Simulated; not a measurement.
# CdBr2: a single-point run

Wanted: a converged single-point run for CdBr2, and a check of what comes out. The structure is shown as the input types it. The cell is built on a prototype (fluorite) and needn't be the phase found in nature.

Computed with an electronic-structure code (density functional or hybrid calculation with the settings of its input, plane waves (as first typed), unless a step's input says otherwise).

3 further runs of the same task are left out: 1 for a known fault of the program, 2 that didn't finish.

### Step 1. The starting structure

It takes space group Fm-3m (No. 225, cubic). The conventional cell has a = 6.941 Å, b = 6.941 Å, c = 6.941 Å, α = 90.00°, β = 90.00°, γ = 90.00°. Cd (site symmetry m-3m) has 8 Br at 3.01 Å as nearest neighbours. Around Br (site symmetry -43m) lie 4 Cd at 3.01 Å.

Structure file:

```xyz
3
Lattice="0.0000 3.4704 3.4704 3.4704 0.0000 3.4704 3.4704 3.4704 0.0000" Properties=species:S:1:pos:R:3 pbc="T T T"
Cd    0.0000    0.0000    0.0000
Br    1.7352    1.7352    1.7352
Br    5.2056    5.2056    5.2056
```

### Step 2. The calculation

input.yaml reads:

```yaml
crystal:
  lattice:
    - [0.0, 3.4704294216, 3.4704294216]
    - [3.4704294216, 0.0, 3.4704294216]
    - [3.4704294216, 3.4704294216, 0.0]
  atoms:
    - { symbol: Cd, position: [0.0, 0.0, 0.0] }
    - { symbol: Br, position: [0.25, 0.25, 0.25] }
    - { symbol: Br, position: [0.75, 0.75, 0.75] }
kpoints:
  mp_grid: { grid: [4, 4, 4] }
hamiltonian:
  xc: pbe
scf:
  occupations: { method: fixed }
  n_extra_bands: 4
  max_iter: 75
output:
  forces: true
  stress: true
  eigenvalues: true
basis:
  ecutwfc: 120
```

Launch:

```sh
dft run input.yaml --threads 4 --pin off --max-ram 3686MiB --backend cpu --events-out ev --progress --plain --runs-dir out
```

What happens when this is run?

This run ends as converged, with warnings (band overlap at count, cutoff below recommended, metallic iterate). Its log warns: «basis.ecutwfc = 120 eV is below the records' recommended 420 eV ...»

In the input, basis.ecutwfc is 120. The cutoff lies far under what these potentials need. The potentials' recommended cutoff is 420 eV.

To check: delete basis.ecutwfc (the default then holds).

Cost: of two timed runs behind this (inputs of 3 atoms), the shorter needed 0.3 s of wall time and the longer 0.59 s, on 4 threads (processor not recorded). Of these: PBE single point, 0.59 s. The program was a development build.
